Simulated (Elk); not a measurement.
## W (bcc type) with the speed of light scaled

```xyz
1
Lattice="-1.5676 1.5676 1.5676 1.5676 -1.5676 1.5676 1.5676 1.5676 -1.5676" Properties=species:S:1:pos:R:3 pbc="T T T"
W     0.0000    0.0000    0.0000
```

The cell is held at a set volume and isn't relaxed, so it needn't be at zero pressure.

Computed with Elk 11.2.3 (with local patches); functional LDA, with spin–orbit coupling. Settings: a Γ-centred 17×17×17 k mesh, Fermi–Dirac smearing of 0.082 eV, R·Kmax = 7.5, lmax = 8, sphere radii W 2.44 bohr, no spin polarisation. Methods: all-electron APW+lo with Dirac cores.

Elk adds spin–orbit coupling in a second variation, which leaves splittings of heavy p states low (gaps of thallium halides came out 0.2 eV above those of Dirac's equation). Elk's basis wasn't converged run by run.

The speed of light is multiplied by the factor in the first column at a fixed cell: 100 is the non-relativistic limit, and factors under 1 make relativity stronger than in nature. Core levels are depths below the Fermi level (valence top where gapped); d and s states are counted within 12 eV under the Fermi level.

| c/c0 | N(EF), interpolated DOS (states/eV/atom) | W 4s (eV) | W 4p splitting (eV) | centre of filled d (eV) | filled s in the sphere (e) | sphere electrons − Z, W |
| --- | --- | --- | --- | --- | --- | --- |
| 0.85 | 0.36 | 609.1 | 104.30 | ? | 0.46 | -2.081 |
| 1 | ? | 562.5 | 67.95 | -3.19 | 0.39 | -2.063 |
| 1.3 | 0.47 | 520.9 | 36.38 | -3.15 | 0.34 | ? |
| 100 | 0.61 | 471.5 | 0.01 | -3.15 | 0.29 | -1.984 |

(1) What belongs in the row "0.85", column "centre of filled d (eV)"?

(2) What belongs in the row "1.3", column "sphere electrons − Z, W"?

(3) Fill in "N(EF), interpolated DOS (states/eV/atom)" for the row "1".

Answers

(1) -3.21.

(2) -2.037.

(3) 0.42.

Time and hardware: 4 timed runs behind this needed 2.3 to 2.5 min of wall time each, on one thread of Arm Neoverse V1. Launch command: `OMP_NUM_THREADS=1 elk`. The hosts were shared, so the times are rough.
